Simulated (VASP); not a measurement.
Set up this calculation in VASP 6.6.1, as the native input.

```
Task                   : single point
Functional             : r2SCAN
Potentials or basis    : VASP PAW PBE potentials, release 64 (Cl, H)
Cutoff                 : 520 eV
k mesh                 : 1 × 1 × 1
Occupations            : fermi-dirac, width 0.05 eV
Spin                   : no spin polarisation
Dipole correction      : no
Further INCAR settings : LREAL = Auto; ALGO = Normal; EDIFF = 1e-06; NBANDS = 66
```

Crystal: HCl.

```
Cl H
1.0
     8.49019    0.00000    0.00000
     0.00000    8.49019    0.00000
     0.00000    0.00000    8.49019
Cl H
12 12
Direct
  0.58692 0.60021 0.96185
  0.04974 0.18130 0.39214
  0.99530 0.60728 0.59391
  0.61157 0.11518 0.31507
  0.15265 0.48405 0.99732
  0.63995 0.59274 0.41540
  0.30443 0.83946 0.21315
  0.17077 0.96468 0.77469
  0.81353 0.24249 0.87647
  0.89084 0.84833 0.13774
  0.40004 0.33678 0.65360
  0.58713 0.94218 0.68154
  0.66080 0.47094 0.93933
  0.02767 0.29432 0.29553
  0.06515 0.72386 0.65808
  0.70782 0.00300 0.29485
  0.23293 0.37669 0.92241
  0.74664 0.64999 0.50512
  0.29635 0.70664 0.12781
  0.28380 0.97806 0.67539
  0.70267 0.15484 0.83794
  0.02829 0.89264 0.17980
  0.47571 0.46375 0.58880
  0.62208 0.02735 0.55994
```

The cell was built by a generator and needn't be a form met in nature.

The input as run:

POSCAR

```
HCl
1.0
    8.4901850000      0.0000000000      0.0000000000
    0.0000000000      8.4901850000      0.0000000000
    0.0000000000      0.0000000000      8.4901850000
Cl H
12 12
Direct
    0.5869247843      0.6002107139      0.9618518324
    0.0497397878      0.1813034698      0.3921351537
   -0.0046995442      0.6072776977      0.5939093200
    0.6115650012      0.1151800579      0.3150696952
    0.1526468505      0.4840530566      0.9973163129
    0.6399507196      0.5927432677      0.4153973088
    0.3044338845      0.8394634510      0.2131520102
    0.1707736639      0.9646786260      0.7746945443
    0.8135276204      0.2424917714      0.8764708896
    0.8908404234      0.8483325157      0.1377355146
    0.4000383973      0.3367771138      0.6536017766
    0.5871250155      0.9421820608      0.6815399193
    0.6607983218      0.4709438016      0.9393317107
    0.0276672416      0.2943163194      0.2955294849
    0.0651458125      0.7238593741      0.6580775331
    0.7078173208      0.0030034681      0.2948463432
    0.2329277866      0.3766937941      0.9224062844
    0.7466386186      0.6499858366      0.5051244466
    0.2963539664      0.7066394902      0.1278064023
    0.2837982918      0.9780587820      0.6753916434
    0.7026702009      0.1548376154      0.8379440495
    1.0282932586      0.8926425043      0.1797958466
    0.4757140157      0.4637472564      0.5887975350
    0.6220830288      1.0273509941      0.5599406844
```

INCAR.step1

```
PREC = Accurate ; ENCUT = 520
ISMEAR = -1 ; SIGMA = 0.05
LREAL = Auto ; LASPH = T
NELM = 80 ; NBANDS = 66
GGA = PE ; ALGO = Normal
EDIFF = 1E-4 ; LWAVE = T
LCHARG = F
```

INCAR.step2

```
PREC = Accurate ; ENCUT = 520
EDIFF = 1E-6 ; ISMEAR = -1
SIGMA = 0.05 ; LREAL = Auto
LASPH = T ; NELM = 80
ALGO = Normal ; ISIF = 2
LWAVE = F ; LCHARG = F
METAGGA = R2SCAN ; LMIXTAU = T
NBANDS = 66 ; ISTART = 1
```

KPOINTS

```
Automatic mesh
0
Gamma
  1 1 1
```

Potentials or basis: VASP PAW PBE potentials, release 64 (Cl, H).

Launch:

```bash
$ cat potpaw_PBE.64/Cl/POTCAR potpaw_PBE.64/H/POTCAR > POTCAR
$ cp INCAR.step1 INCAR
$ mpirun -np 1 vasp_gam > vasp.out
$ cp INCAR.step2 INCAR
$ mpirun -np 1 vasp_gam > vasp.out
```

Results of the run:

```yaml
Pressure: 0.1 GPa
Largest_force: 1.694 eV/Å
Band_gap_on_the_k_mesh: 6.08 eV, direct
```

Caveat: the PAW data sets were made with another functional, which shifts forces and pressure a little.

Wall time 2.6 min on 1 thread of Intel(R) Xeon(R) Platinum 8488C (Sapphire Rapids) (shared host), peak memory 0.59 GiB.
